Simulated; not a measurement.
A relaxed cell of MgNi₃Te₄ is given with its symmetry left out. The cell was found from a structure generator's guess, not taken from experiment.

Level of theory: DFT PBE, scalar-relativistic, plane waves, PAW. Cutoff 420 eV, Γ-centred mesh, Gaussian smearing, no spin polarisation.

```
Mg Ni Te
1.0
    -3.00429    3.00429    5.72968
     3.00429   -3.00429    5.72968
     3.00429    3.00429   -5.72968
Mg Ni Te
1 3 4
Direct
  0.00000 0.00000 0.00000
  0.75000 0.25000 0.50000
  0.50000 0.50000 0.00000
  0.25000 0.75000 0.50000
  0.41558 0.41558 0.55321
  0.13763 0.58442 0.00000
  0.86237 0.86237 0.44679
  0.58442 0.13763 0.00000
```

Energies over the elements count from the elements' standard structures at the same level, with no fitted energy shifts.

Q: Find its symmetry and describe it.

A: I-42m (No. 121), with Mg and Ni ordered on zinc blende sites. Conventional cell: a = 6.009 Å, c = 11.459 Å. Mg has 4 Te at 2.84 Å; Ni on a site of symmetry -4 has 4 Te at 2.49 Å; Ni on a site of symmetry -42m has 4 Te at 2.48 Å; Te has 3 Ni at 2.48–2.49 Å and 1 Mg at 2.84 Å.

Q: How far does it lie from the elements in energy?

A: −0.19 eV/atom. Whether it is stable depends on the other phases of the system, which aren't compared here.

Q: Is it a metal?

A: Yes, bands cross the Fermi level on the 10×10×10 mesh.

The last run used a 10×10×10 mesh for its 8-atom cell and Gaussian smearing of 0.10 eV. These runs have no spin–orbit coupling, which can matter for Te. The reference form of Te is held partly by dispersion forces, which this level lacks. Trial moments died out on the coarse mesh, so the last step has no spin; another magnetic start might hold. A later test with randomly moved atoms came back to the same energy, though modes that don't fit the test's cell weren't probed.

Wall times with 8 atoms in the input, where recorded: PBE single point, 29 s; PBE cell relaxation (2 runs), 99 s to 6.6 min each. They ran on 4 threads of Arm Neoverse V1. Launch command: `dft run input.yaml --threads 4 --pin off --max-ram 8192MiB --backend cpu --events-out ev --progress --plain --runs-dir out`. This isn't a like-for-like benchmark. The hosts were shared with other jobs. The program was a development build.
